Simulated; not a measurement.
**Formation energy of PIr₂**

```xyz
3
Lattice="0.0000 2.7932 2.7932 2.7932 0.0000 2.7932 2.7932 2.7932 0.0000" Properties=species:S:1:pos:R:3 pbc="T T T"
P     0.0000    0.0000    0.0000
Ir    1.3966    1.3966    1.3966
Ir    4.1898    4.1898    4.1898
```

The cell comes from a relaxation on PAW files under the same functional, begun from a database entry that needn't be the ground state.

Level of theory: DFT with PBE, scalar-relativistic, in the program; a Γ-centred 11×11×11 k mesh, Fermi–Dirac smearing of 0.05 eV, no spin polarisation. LAPW: all electrons, basis error target 0.5 meV/atom; PAW: frozen-core files, cutoff 420 eV.

The elements are taken as Ir fcc, P black P, each relaxed on PAW files under the same functional and computed by the same method as the compound; zero-point and thermal terms are left out. PBE lacks dispersion, which leaves layered or molecular solids underbound, be they references or the compound itself.

Spin–orbit coupling is left out, which matters for the heavy atoms.

(1) Give the formation energy by each method, with the residual pressure at this cell and the LAPW gap.

(2) Give the LAPW value for one formula unit in kJ/mol.

Answers

(1) 

| method | ΔE(formation) (eV/atom) | P at this cell (GPa) | gap (eV) |
| --- | --- | --- | --- |
| LAPW | -0.398 | 0.04 | 0.00 |
| PAW | -0.400 | -0.01 | – |

(2) -0.398 eV/atom × 3 atoms × 96.485 kJ/(mol·eV) = -115.2 kJ/mol, at zero temperature and without zero-point motion.

Of two timed runs behind this (inputs of 3 atoms), the shorter took 5.4 s of wall time and the longer 91 s, on one thread of Arm Neoverse V1. Launch command: `dft run input.yaml --threads 1 --pin off --max-ram 3072MiB --backend cpu --events-out ev --progress --plain --runs-dir out`. The hosts were shared, and the program was a development build.
